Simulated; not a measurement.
## Trial structures of In2Te2O: starts and ends

Method: DFT PBE, scalar-relativistic, plane waves, PAW. All cells share a 420 eV cutoff and Γ-centred k meshes spaced about 0.3 Å⁻¹ or finer (0.25 for metals, 2π included). No spin polarisation in the final relaxations.

Each guess was relaxed in cell and atoms at zero pressure, within the symmetry of its start. These are static total energies at zero pressure. Coordination counts O or Te atoms around In (for each partner element, those within 1.25 times its shortest distance or 1.15 times the sum of covalent radii, where it is the nearest in units of that sum or under 1.3; a plus sign parts groups by distance over the sum of covalent radii; a slash parts the counts of unlike sites).

| guess | made from | start group | V start (Å³/atom) | end group | V end (Å³/atom) | coordination at the end | gap on mesh (eV) | E over the lowest end (meV/atom) |
| --- | --- | --- | --- | --- | --- | --- | --- | --- |
| 1 | a cell proposed by chemical analogy | Cmc2_1 | 24.5 | ? | ? | ? | ? | ? |
| 2 | random cell | P-3m1 | 26.6 | P-3m1 | 35.8 | In 4 | 1.09 | 0 |
| 3 | a cell proposed by chemical analogy | Imm2 | 24.6 | Imm2 | 33.8 | In 4 | 1.14 | 13 |
| 4 | a cell proposed by chemical analogy | P4/nmm | 24.5 | P4/nmm | 26.6 | In 5/8+1 | 0 | 64 |
| 5 | a cell proposed by chemical analogy | R3m | 24.6 | R3m | 30.2 | In 4/3+3 | 0.31 | 97 |

Guess 1 as it starts:

```cif
data_structure
_symmetry_space_group_name_H-M 'Cmc2_1'
_symmetry_Int_Tables_number 36
_cell_length_a 11.3000
_cell_length_b 7.0000
_cell_length_c 6.2000
_cell_angle_alpha 90.000
_cell_angle_beta 90.000
_cell_angle_gamma 90.000
_cell_volume 490.42
loop_
_atom_site_label
_atom_site_type_symbol
_atom_site_symmetry_multiplicity
_atom_site_Wyckoff_symbol
_atom_site_fract_x
_atom_site_fract_y
_atom_site_fract_z
_atom_site_occupancy
In1 In 8 b 0.17600 0.15100 0.78150 1
Te1 Te 8 b 0.21800 0.87900 0.65500 1
O1 O 4 a 0.50000 0.71400 0.73000 1
```

Question: Fill in the missing row: what does this guess relax into, and where does it rank?

Answer: It ends in space group Cmc2_1 (No. 36), with a = 12.427 Å, b = 7.541 Å, c = 7.173 Å, 33.6 Å³/atom and a gap of 1.20 eV; its coordination is In 4. It lies 15 meV/atom over the lowest end, within the noise of guess 3 and below guess 4. Counting O or Te atoms around In, this end and the lowest (guess 2) both have In 4.

```
CELL_PARAMETERS angstrom
6.21361 -3.77068 0.00000
6.21361 3.77068 0.00000
0.00000 0.00000 7.17347
ATOMIC_POSITIONS crystal
In 0.31174 0.97566 0.22115
In 0.02434 0.68826 0.22115
In 0.97566 0.31174 0.72115
In 0.68826 0.02434 0.72115
Te 0.94574 0.35331 0.31954
Te 0.64669 0.05426 0.31954
Te 0.05426 0.64669 0.81954
Te 0.35331 0.94574 0.81954
O 0.25682 0.74318 0.31562
O 0.74318 0.25682 0.81562
```

Energies over the elements count from the elements' standard structures at the same level (O₂ as a molecule), with no fitted energy shifts.

Question: Is the lowest end bound against the elements?

Answer: Yes: its formation energy is −0.569 eV/atom. It lies below the elements, which doesn't yet make it stable against other compounds or structures.

The k mesh leaves some 4 meV/atom of noise in the energy of each metallic cell. Weakly bound directions are ill-defined at this level, which has no dispersion term (P-3m1, P4/nmm, R3m), and this can change margins and order among such cells. Spin–orbit coupling, which can matter for Te, is left out. Kohn–Sham gaps at this level usually fall short of measured ones. The missing spin–orbit coupling can work the other way here. The reference form of Te is held partly by dispersion forces, which this level lacks. With atoms moved at random, P-3m1 (by 15 meV/atom) fell into a lower structure; Cmc2_1 came back. Without a clear test, and held by symmetry: Imm2, P4/nmm and R3m. A lower structure may well exist outside this small set. Some structure types and database cells were kept out of the candidates from the start, so a known form may be missing.

Timing: 10 of the runs behind this (PBE cell relaxation; inputs of 5 to 10 atoms) needed 43 s to 21 min of wall time each (median 4.5 min), on one thread of Intel Xeon at 2.5 GHz (Skylake/Cascade Lake). Launch command: `dft run input.yaml --threads 1 --pin off --max-ram 2560MiB --backend cpu --events-out ev --progress --plain --runs-dir out`. The hosts were shared with other jobs. The program was a development build.
